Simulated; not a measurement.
This guess for Ge7P is about to be relaxed.

```cif
data_structure
_symmetry_space_group_name_H-M 'P-43m'
_symmetry_Int_Tables_number 215
_cell_length_a 5.6000
_cell_length_b 5.6000
_cell_length_c 5.6000
_cell_angle_alpha 90.000
_cell_angle_beta 90.000
_cell_angle_gamma 90.000
_cell_volume 175.62
loop_
_atom_site_label
_atom_site_type_symbol
_atom_site_symmetry_multiplicity
_atom_site_Wyckoff_symbol
_atom_site_fract_x
_atom_site_fract_y
_atom_site_fract_z
_atom_site_occupancy
Ge1 Ge 3 c 0.00000 0.50000 0.50000 1
Ge2 Ge 4 e 0.25000 0.75000 0.75000 1
P1 P 1 a 0.00000 0.00000 0.00000 1
```

The calculation used an electronic-structure code, DFT PBE, scalar-relativistic, plane waves, PAW. Cutoff 420 eV, Gaussian smearing, Γ-centred meshes. Cell and atoms relax first on a coarse mesh, the cell is then made exact in the group found at 0.06 to 0.08 Å, and last on a converged mesh; the steps can't lower the symmetry of their start. No spin polarisation.

A guess keeps its type if space group and coordination stay and the shape of the cell changes little (axis ratios within about 15 %, angles within 6°); the volume may change.

Question: Does this structure survive the relaxation?

Answer: It keeps its type. The symmetry stays P-43m (No. 215). The volume per atom grows by 8.6 %, from 22.0 to 23.8 Å³. The shortest distance goes from 2.42 Å (Ge–P and Ge–Ge) to 2.48 Å (Ge–P). Counting neighbours within 15 % of an atom's shortest distance, the start has Ge 4, P 4 and the end Ge 4, P 4.

The zero of energy is the elements' standard structures at the same level; no fitted shifts are applied. The references include black phosphorus.

Question: At what energy does it end?

Answer: +0.06 eV/atom. It can't be a ground state, since the elements alone are lower.

The last run used a 6×6×6 mesh for its 8-atom cell and Gaussian smearing of 0.10 eV. The cell is a metal run without spin; a magnetic state may lie lower. The reference form of P is held partly by dispersion forces, which this level lacks. A structure relaxed within its symmetry needn't be a true minimum. Another cell of the same search, in P-3m1, lies 33 meV/atom lower, so this cell isn't the stable form at this level.

Time and hardware: 3 of the runs behind this (PBE cell relaxation; inputs of 8 to 16 atoms) took 11 s to 5.8 min of wall time each, on one thread of Intel Xeon 6975P-C (Granite Rapids). Launch command: `dft run input.yaml --threads 1 --pin off --max-ram 2560MiB --backend cpu --events-out ev --progress --plain --runs-dir out`. The hosts were shared with other jobs. The program was a development build.
